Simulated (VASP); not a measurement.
# PtS₂: layer in an electric field

PtS₂, sheet, 6 atoms in the cell. RPBE; PAW potentials S, Pt (PBE set).

Vacuum (Å): 24; k-point spacing in the plane (1/Å): 0.16; In-plane mesh in multiples of three: yes; Starting cell: layer relaxed first with the same functional; Layers: 2; Field step (eV/Å): 0.01.

## Input

INCAR.step1:
```
SYSTEM = PtS2
ALGO = Normal
AMIN = 0.01
DIPOL = 0.5 0.5 0.5
EDIFF = 1E-8
EFIELD = -0.01
ENCUT = 470
GGA = RP
IDIPOL = 3
ISMEAR = 0
KPAR = 4
LASPH = .True.
LCHARG = .False.
LDIPOL = .True.
LREAL = .False.
LWAVE = .False.
NELM = 150
PREC = Accurate
SIGMA = 0.02
```

INCAR.step2, as INCAR.step1 but for:
```
- EFIELD = -0.01
```

INCAR.step3 changes the same tag again: EFIELD = 0.01.

KPOINTS:
```
Automatic mesh
0
Gamma
  15 15 1
  0 0 0
```

POSCAR:
```
PtS2
1.0
    3.5950291292      0.0000000000      0.0000000000
    1.7975145646      3.1133865533      0.0000000000
    0.0000000000      0.0000000000     31.5959634062
S Pt
4 2
Direct
    0.0000000000      0.0000000000      0.3797953506
    0.6666666666      0.6666666666      0.4576442538
    0.3333333333      0.6666666667      0.5423557462
    0.9999999999      1.3333333333      0.6202046494
    0.3333333333      0.3333333333      0.4187198022
    0.6666666666      1.0000000000      0.5812801978
```

Commands (each step's output is kept before the next begins):
```
cat potpaw_PBE.64/S/POTCAR potpaw_PBE.64/Pt/POTCAR > POTCAR
cp INCAR.step1 INCAR
mpirun -np 4 vasp_std > vasp.out
rm WAVECAR CHG
cp INCAR.step2 INCAR
mpirun -np 4 vasp_std > vasp.out
rm WAVECAR CHG
cp INCAR.step3 INCAR
mpirun -np 4 vasp_std > vasp.out
```

## Result

- Polarisability along the normal (Å³ per cell): 8.12
- 4 pi alpha over area (Å): 9.12

Field series:

| EFIELD (eV/Å) | dipole along z (e Å, as printed) | gap on the mesh (eV) |
|---|---|---|
| -0.010 | -0.0056 | 0.798 |
| 0.000 | 0.0000 | 0.798 |
| 0.010 | 0.0056 | 0.798 |

Limits: The ions are held, so this is the electronic part of the response; the two layers are stacked at a typed spacing and shift, which needn't be a natural stacking, and only the single layer was relaxed.

VASP 6.6.1 took 1775 s on 4 cores (Intel Xeon Platinum 8124M @ 3.00GHz (Skylake/Cascade Lake)), a shared host.
